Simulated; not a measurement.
Theory: DFT PBE, scalar-relativistic, plane waves, PAW. Settings: cutoff 420 eV, Γ-centred meshes spaced at most about 0.3 Å⁻¹, and about 0.25 Å⁻¹ or finer for metals (2π included), Gaussian smearing. No spin polarisation.

Each guess is relaxed in cell and atoms at zero pressure, on a coarse mesh first where it starts far from rest and then on a converged one. The steps can't lower the symmetry of the start, but it can rise. Energies are static (0 K, no zero-point motion).

Two unrelaxed guesses for Ca3TeRu2:

A.

```
Ca Te Ru
1.0
     5.72747    0.00000    0.00000
    -2.86373    4.96013    0.00000
     0.00000    0.00000    4.62695
Ca Te Ru
3 1 2
Cartesian
  2.8637 0.0000 2.3135
  -1.4319 2.4801 2.3135
  1.4319 2.4801 2.3135
  0.0000 0.0000 0.0000
  0.0000 3.3068 0.0000
  2.8638 1.6534 0.0000
```

B.

```
Ca Te Ru
1.0
     4.11637    0.00000    0.00000
     0.00000    4.11637    0.00000
     0.00000    0.00000    8.47868
Ca Te Ru
3 1 2
Direct
  0.50000 0.50000 0.77059
  0.50000 0.50000 0.22941
  0.00000 0.00000 0.50000
  0.50000 0.50000 0.50000
  0.00000 0.50000 0.61471
  0.50000 0.00000 0.38529
```

Task: Do they relax into the same structure? If not, which is lower?

Result: No. B ends lower, by 11 meV/atom. A: P6/mmm at 21.9 Å³/atom → P6/mmm at 24.5 Å³/atom; B: P-4m2 at 23.9 Å³/atom → P-4m2 at 35.2 Å³/atom. Counting Ca or Ru atoms around Te (for each partner element, those within 1.25 times its shortest distance or 1.15 times the sum of covalent radii, where it is the nearest in units of that sum or under 1.3; the shortest distance is added where it is long for a bond), the end of A has Te 18 from 3.6 Å and the end of B has Te 10. End of A. Conventional cell: a = 6.229 Å, c = 4.373 Å. Ca is surrounded by 4 Ru at 2.83 Å, 4 Ca at 3.11 Å and 4 Te at 3.81 Å; around Te lie 6 Ru at 3.60 Å and 12 Ca at 3.81 Å; around Ru lie 6 Ca at 2.83 Å, 3 Te at 3.60 Å and 3 Ru at 3.60 Å. End of B. Conventional cell: a = 4.498 Å, c = 10.439 Å. Ca on a site of symmetry 2mm is surrounded by 2 Ru at 2.83 Å and 1 Te at 3.22 Å; Te is surrounded by 4 Ru at 2.71 Å and 6 Ca at 3.18–3.22 Å; around Ru lie 2 Te at 2.71 Å and 4 Ca at 2.71–2.83 Å; 1 more site not described.

Ends held by symmetry can be saddle points. Neither end is the lowest form computed: that has space group P-4m2 (No. 115) and lies 0.45 eV/atom below the better end. Even the lowest of the cells shown lies +0.46 eV/atom against the elements. The k mesh leaves some 4 meV/atom of noise in the energy of each metallic cell. These runs have no spin–orbit coupling, which can matter for Te. Some candidate types were left out of the draw beforehand, so a known form may be missing.
